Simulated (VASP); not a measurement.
# SiO: relaxation of the atoms

SiO, molecule in box, 2 atoms in the cell. PBE; PAW potentials O, Si (PBE set).

What the run is for: geometry.

## Input

INCAR:
```
ALGO = Normal
EDIFF = 1E-6
EDIFFG = -0.005
EFERMI = MIDGAP
ENCUT = 800
GGA = PE
GGA_COMPAT = F
IBRION = 2
ISIF = 0
ISMEAR = 0
LASPH = T
LCHARG = F
LREAL = F
LWAVE = F
NELM = 120
NELMDL = -8
NELMIN = 4
NSW = 120
PREC = Accurate
SIGMA = 0.03
```

KPOINTS:
```
k-points
0
Gamma
  1 1 1
```

POSCAR:
```
SiO
1.0
   11.0000000000      0.0000000000      0.0000000000
    0.0000000000     10.0000000000      0.0000000000
    0.0000000000      0.0000000000     10.0000000000
O Si
1 1
Direct
    0.4412170000      0.5222710000      0.4712020000
    0.5612090000      0.4754860000      0.5374360000
```

Commands:
```
cat potpaw_PBE.64/O/POTCAR potpaw_PBE.64/Si/POTCAR > POTCAR
mpirun -np 1 vasp_gam > vasp.out
```

## Result

- Ionic steps: 8
- SCF steps in all: 78

Ionic steps:

| Step | Energy (eV) | Largest force (eV/A) | SCF steps |
|---|---|---|---|
| 1 | -11.24067 | 1.0069 | 27 |
| 2 | -11.07078 | 5.0310 | 16 |
| 3 | -11.25106 | 0.0119 | 15 |
| 4 | -11.25106 | 0.0111 | 4 |
| 5 | -11.25106 | 0.0107 | 4 |
| 6 | -11.25107 | 0.0094 | 4 |
| 7 | -11.25107 | 0.0056 | 4 |
| 8 | -11.25107 | 0.0046 | 4 |

VASP 6.6.1 took 408 s on 1 core (Intel Xeon Platinum 8488C (Sapphire Rapids)), a shared host.
